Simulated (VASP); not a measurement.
Set up this calculation in VASP 6.6.1, as the native input.

```
Task                   : single point
Functional             : RPBE
Dispersion             : D3(BJ)
Potentials or basis    : VASP PAW PBE potentials, release 64 (C, O, H)
Cutoff                 : 400 eV
k mesh                 : 1 × 1 × 1
Occupations            : gaussian, width 0.01 eV
Spin                   : no spin polarisation
Further INCAR settings : ALGO = Normal; EDIFF = 1e-06; NBANDS = 21; ISYM = 0
```

The structure of C3OH4 lies in POSCAR:

```
H4C3O                                   
1.0
   14.3087968257      0.0000000000      0.0000000000
    0.0000000000     14.8087968257      0.0000000000
    0.0000000000      0.0000000000     15.3087968257
  C               O               H             
     3     1     4
Selective dynamics
Direct
     0.5388529785000031    0.4989748381999988    0.4291853742999976   F   F   F
     0.5140593585947880    0.4717701949586311    0.5094894370951126   T   T   T
     0.4526496645521434    0.5273967203114389    0.5644673736381223   T   T   T
     0.4272999744682059    0.5067773820151120    0.6382764394429420   T   T   T
     0.5843651759539898    0.4586770506293754    0.3873775788331228   T   T   T
     0.5138099508504608    0.5632667374197824    0.4028953864932365   T   T   T
     0.5380715575118437    0.4078430314688203    0.5373602754004418   T   T   T
     0.4294404845202887    0.5923452862195779    0.5337557461715690   T   T   T
```

These files were run (other wordings do the same):

INCAR

```
PREC = Accurate
ENCUT = 400
EDIFF = 1E-6
ISMEAR = 0
SIGMA = 0.01
LREAL = F
LASPH = T
NELM = 60
ALGO = Normal
ISIF = 2
LWAVE = F
LCHARG = F
GGA = RP
IVDW = 12
NBANDS = 21
ISYM = 0
```

KPOINTS

```
Automatic mesh
0
Gamma
  1 1 1
```

Potentials or basis: VASP PAW PBE potentials, release 64 (C, O, H).

Launch:

```bash
$ cat potpaw_PBE.64/C/POTCAR potpaw_PBE.64/O/POTCAR potpaw_PBE.64/H/POTCAR > POTCAR
$ mpirun -np 4 vasp_gam > vasp.out
```

It gave:

```
Largest force                   : 0.329 eV/Å
Gap between the frontier levels : 2.95 eV
Dispersion energy per atom      : -0.086 eV
```

Caveat: the standard files for N, O and F lose accuracy on very short bonds; the PAW data sets were made with another functional, which shifts forces and pressure a little.

It took 52 s on 4 MPI ranks on Intel(R) Xeon(R) Platinum 8488C (Sapphire Rapids) (shared host), peak memory 0.57 GiB a rank.
